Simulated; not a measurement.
# How far is PAW off for TiSb?

```yaml
crystal:
  lattice:
    - [0.00000, 3.13150, 3.13150]
    - [3.13150, 0.00000, 3.13150]
    - [3.13150, 3.13150, 0.00000]
  atoms:
    - { symbol: Ti, position: [0.00000, 0.00000, 0.00000] }
    - { symbol: Sb, position: [0.25000, 0.25000, 0.25000] }
```

Atom numbers follow the list: Ti1, Sb2.

The structure comes from a relaxation in the same program, started in the zincblende type, and has space group F-43m. Whether it is a known phase or the ground state wasn't checked.

Spin polarisation is left out, and whether a magnetic state lies lower isn't shown here.

Spin–orbit coupling is left out, though it moves levels of the heavy atoms by tenths of an eV or more.

Levels of theory: DFT, PBE, PAW with the program's default frozen-core files, scalar-relativistic; DFT, PBE, all-electron LAPW, scalar-relativistic.

For PAW: a Γ-centred 9×9×9 k mesh, Fermi–Dirac smearing of 0.05 eV, cutoff 420 eV, no spin polarisation. LAPW targets a basis error of 0.5 meV/atom. The runs share mesh, smearing and spin set-up. Plane-wave (PAW) pressures include the program's estimate of the Pulay term.

Stress and pressure are positive in compression.

Levels count from the Fermi level.

PAW results:

```json
{"quantity": "pressure (GPa)", "PAW": "-0.02"}
{"quantity": "highest filled level at Γ (eV)", "PAW": "-1.960"}
{"quantity": "lowest empty level at Γ (eV)", "PAW": "0.300"}
{"quantity": "highest filled level at X (eV)", "PAW": "-0.416"}
{"quantity": "lowest empty level at X (eV)", "PAW": "0.511"}
{"quantity": "highest filled level at W (eV)", "PAW": "-0.414"}
{"quantity": "lowest empty level at W (eV)", "PAW": "0.226"}
```

Problem. What does full-potential LAPW give for the same quantities?

Solution. 
```csv
quantity,LAPW
pressure (GPa),-0.02
highest filled level at Γ (eV),-1.960
lowest empty level at Γ (eV),0.300
highest filled level at X (eV),-0.416
lowest empty level at X (eV),0.511
highest filled level at W (eV),-0.414
lowest empty level at W (eV),0.226
```

Cost: of two timed runs behind this (inputs of 2 atoms), the shorter took 28 s of wall time and the longer 36 s, on one thread (processor not recorded). Launch command: `dft run input.yaml --threads 1 --pin off --max-ram 2048MiB --backend cpu --events-out ev --progress --plain --runs-dir out`. The program was a development build.
